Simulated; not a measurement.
## In2SbN (ordering on zincblende): the band gap by level of theory

All numbers come from a PAW code. These are computed values for a non-magnetic cell that may be hypothetical; none is a measurement.

An ordered 8-atom cell of In2SbN on the zincblende lattice (Pmn2_1), relaxed with r2SCAN. It is orthorhombic, Pmn2_1 (No. 31); conventional cell a = 3.965 Å, b = 8.425 Å, c = 5.594 Å, 23.36 Å³ an atom. Around N lie 4 In at 2.17–2.27 Å; around In lie 3 N at 2.20–2.27 Å and 1 Sb at 2.86 Å; around Sb lie 4 In at 2.79–2.86 Å; around In lie 1 N at 2.17 Å and 3 Sb at 2.79–2.82 Å.

```
N In Sb
1.0
     3.96462    0.00000    0.00000
     0.00000    8.42452    0.00000
     0.00000    0.00000    5.59411
N In Sb
2 4 2
Direct
  0.00000 0.41184 0.99378
  0.50000 0.58816 0.49378
  0.50000 0.42038 0.19271
  0.00000 0.57962 0.69271
  0.50000 0.82199 0.32948
  0.00000 0.17801 0.82948
  0.00000 0.85918 0.98404
  0.50000 0.14082 0.48404
```

Relaxed lattice by functional, symmetry kept:
```json
{"functional": "PBE", "k mesh": "6×4×4", "a (Å)": "3.913", "b (Å)": "8.626", "c (Å)": "5.689", "volume (Å³/atom)": "24.00"}
{"functional": "r2SCAN", "k mesh": "6×4×4", "a (Å)": "3.965", "b (Å)": "8.425", "c (Å)": "5.594", "volume (Å³/atom)": "23.36"}
```

Gaps on the r2SCAN cell, each the least over its mesh and the special points:

| level | k mesh | gap (eV) | kind | edges | least direct gap (eV) | rough cost |
| --- | --- | --- | --- | --- | --- | --- |
| PBE | 6×4×6 | none (overlap 0.27) | – | – | – | 2.4 core-minutes |
| PBE+SOC | 6×4×6 | none (overlap 0.32) | – | – | – | 9 core-minutes |
| r2SCAN | 6×4×6 | none (overlap 0.30) | – | – | – | 2.3 core-minutes |

All runs use a smearing of 0.02 eV.
Wave cutoffs: 420 eV, 500 eV (r2SCAN).
Points off the special ones are mesh points or PBE's searched band edges, reused at the other levels.
Costs come from shared machines and give only the order; PBE's includes the band path. The runs had 4 threads of Arm Neoverse V1, with other jobs on the host.

With r2SCAN the bands overlap by 0.30 eV (counted from 1, band 46 peaks at k = (0, 1/4, 1/3) and band 47 bottoms out at Γ–X (0.30 of the way from Γ)): no gap. PBE+SOC gives no gap: the lowest nominally empty band dips 0.32 eV below the top of the last filled one (its bottom at Γ–X (0.30 of the way from Γ), the top at k = (0, 1/4, 1/3)), so the cell is a metal or semimetal at this level.

No level opens a gap, but no hybrid is among them, and semilocal functionals can close a real gap.

Only the levels marked +SOC include spin-orbit coupling.

Coordinates of k points refer to the reciprocal vectors of the primitive cell of the runs.
